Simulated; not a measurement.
## (110) slab of diamond Si, 13.4 Å thick as cut, ended by OH

PAW, plane waves, no spin–orbit coupling unless named; atoms relaxed with PBEsol, the curve by HSE06. The curve holds the local part of the PAW potentials, so its shape inside matter depends on the files.

```xyz
24
Lattice="2.7164 -2.7164 0.0000 0.0000 0.0000 5.4328 -20.4675 -20.4675 0.0000" Properties=species:S:1:pos:R:3 pbc="T T T"
Si   -8.1941  -13.6257    0.0009
Si   -5.4101   -5.4521    0.0314
Si  -12.3384  -17.7249    1.3326
Si   -6.8377  -12.2686    1.3625
Si  -10.9179  -16.3489    0.0122
Si   -5.4798  -10.9098    0.0070
Si   -9.5520  -14.9844    1.3564
Si   -4.1143   -9.5450    1.3514
Si  -13.6969  -16.3669    2.7254
Si   -8.1948  -10.9092    2.7205
Si  -12.2776  -14.9922    4.0520
Si   -6.8383   -9.5519    4.0824
Si  -10.9098  -13.6258    2.7138
Si   -5.4707   -8.1851    2.7444
Si   -9.5533  -12.2685    4.0756
Si   -4.0517   -6.8102    4.0713
O    -4.4658   -4.6083    1.1427
O   -13.2824  -18.5688    0.2211
O   -14.6442  -17.2128    3.8327
O    -3.1036   -5.9641    2.9647
H    -2.2585   -6.7467    1.8019
H   -15.4898  -16.4306    4.9947
H   -14.1355  -17.7917    4.4910
H    -3.6120   -5.3853    2.3059
```

Planar mean of the electrostatic potential energy along the normal, from the vacuum level:

| z (Å) | v (eV) |
| --- | --- |
| 0.00 | 0.00 |
| 0.29 | 0.00 |
| 0.72 | 0.00 |
| 1.01 | 0.00 |
| 1.30 | 0.00 |
| 1.74 | 0.00 |
| 2.03 | 0.00 |
| 2.32 | 0.00 |
| 2.75 | 0.00 |
| 3.04 | 0.00 |
| 3.33 | 0.00 |
| 3.76 | 0.00 |
| 4.05 | -0.01 |
| 4.34 | -0.01 |
| 4.78 | -0.05 |
| 5.07 | -0.14 |
| 5.35 | -0.42 |
| 5.79 | -2.46 |
| 6.08 | -7.07 |
| 6.37 | -10.94 |
| 6.80 | -9.19 |
| 7.09 | -9.49 |
| 7.53 | -14.26 |
| 7.82 | -14.41 |
| 8.10 | -11.38 |
| 8.54 | -6.17 |
| 8.83 | -6.25 |
| 9.12 | -9.51 |
| 9.55 | -14.36 |
| 9.84 | -13.90 |
| 10.13 | -10.52 |
| 10.57 | -6.08 |
| 10.85 | -7.07 |
| 11.14 | -10.89 |
| 11.58 | -14.58 |
| 11.87 | -13.02 |
| 12.16 | -9.17 |
| 12.59 | -6.14 |
| 12.88 | -8.35 |
| 13.17 | -12.34 |
| 13.60 | -14.41 |
| 13.89 | -11.76 |
| 14.18 | -7.78 |
| 14.62 | -6.53 |
| 14.91 | -9.82 |
| 15.20 | -13.48 |
| 15.63 | -13.76 |
| 15.92 | -10.29 |
| 16.21 | -6.74 |
| 16.64 | -7.41 |
| 16.93 | -11.32 |
| 17.22 | -14.25 |
| 17.66 | -12.69 |
| 17.95 | -8.73 |
| 18.24 | -6.13 |
| 18.67 | -8.54 |
| 18.96 | -12.54 |
| 19.25 | -14.58 |
| 19.68 | -11.49 |
| 19.97 | -7.46 |
| 20.26 | -5.85 |
| 20.70 | -9.37 |
| 20.99 | -13.29 |
| 21.27 | -14.78 |
| 21.71 | -11.09 |
| 22.00 | -8.90 |
| 22.43 | -11.06 |
| 22.72 | -9.37 |
| 23.01 | -4.46 |
| 23.45 | -0.72 |
| 23.74 | -0.25 |
| 24.02 | -0.09 |
| 24.46 | -0.02 |
| 24.75 | -0.01 |
| 25.04 | 0.00 |
| 25.47 | 0.00 |
| 25.76 | 0.00 |
| 26.05 | 0.00 |
| 26.49 | 0.00 |
| 26.77 | 0.00 |
| 27.06 | 0.00 |
| 27.50 | 0.00 |
| 27.79 | 0.00 |
| 28.08 | 0.00 |
| 28.51 | 0.00 |
| 28.80 | 0.00 |

**Question.** How far below the vacuum level do the top filled and the lowest empty level lie, by each functional?

**Answer.** PBEsol: 5.37 and 4.64 eV (gap 0.73 eV, a 6×4×1 mesh); HSE06: 5.88 and 4.42 eV (gap 1.46 eV, a 4×3×1 mesh). Either level can be a surface state and not a band edge of the crystal.

Wall-clock times: PBEsol single point (2 atoms), 2.1 s on one NVIDIA GB300 GPU, with 8 threads; HSE06 single point (2 runs, 2 to 24 atoms), 54 s to 5.1 min each on 7 to 8 threads, plus one NVIDIA GB300 GPU for one of the runs; PBEsol relaxation (24 atoms), 7.7 min on 7 threads. They ran on 7 to 8 threads of Arm Neoverse V2, plus one NVIDIA GB300 GPU for 2 of the runs. Launch command of the longest: `dft run in.yaml --threads 7 --pin off --max-ram 13300MiB --runs-dir r --events-out ev --progress --plain`. The times give a sense of scale, and aren't a controlled comparison. The hosts were shared, so the times are rough. The program was a development build.
